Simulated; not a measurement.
Relaxing Be4B

Level of theory: DFT PBE, scalar-relativistic, plane waves, PAW. Cutoff 420 eV, Γ-centred k mesh, Gaussian smearing, no spin polarisation in the final step.

The start puts Be4B on the sites of a reported ScAg4 cell (I4/m, No. 87), with B in place of Sc, Be in place of Ag, at a guessed volume.

```
CELL_PARAMETERS angstrom
-2.50114 2.50114 1.54794
2.50114 -2.50114 1.54794
2.50114 2.50114 -1.54794
ATOMIC_POSITIONS crystal
Be 0.60000 0.20000 0.80000
Be 0.80000 0.60000 0.40000
Be 0.40000 0.80000 0.20000
Be 0.20000 0.40000 0.60000
B 0.00000 0.00000 0.00000
```

Cell and atoms relax at zero pressure; the relaxation can't lower the symmetry of the start. After a coarse first stage the cell is made exact in the group found at 0.06 Å.

Energies over the elements count from the elements' standard structures at the same level, with no empirical corrections.

(1) Which crystal results?

(2) What are its volume, energy, density and gap?

Answers

(1) It keeps I4/m (No. 87). Conventional cell: a = 4.903 Å, c = 3.116 Å. Around Be lie 9 Be at 2.14–2.25 Å and 3 B at 2.16–2.20 Å; B is coordinated by 12 Be at 2.16–2.20 Å.

Space group I4/m (No. 87). a = 4.903 Å, b = 4.903 Å, c = 3.116 Å, α = 90.00°, β = 90.00°, γ = 90.00°
```tsv
atom	site	symmetry	x	y	z
Be	8h	m..	0.2017	0.3917	0.0000
B	2a	4/m..	0.0000	0.0000	0.0000
```

(2) The volume per atom is 7.49 Å³ and the density is 2.08 g/cm³. The energy over the elements is 0.30 eV/atom. The gap on the 14×14×14 mesh is 0 eV (a metal).

The final run used a 14×14×14 mesh on its 5-atom cell and 0.10 eV smearing. For metals, differences of a few meV/atom aren't resolved. Symmetry constrained the relaxation, so the result can be a saddle point. The steps took about 80 core-seconds in all.

Cost: 3 runs of about 1.4 core-minutes in all, on Intel Xeon Platinum 8488C (Sapphire Rapids) (shared hosts).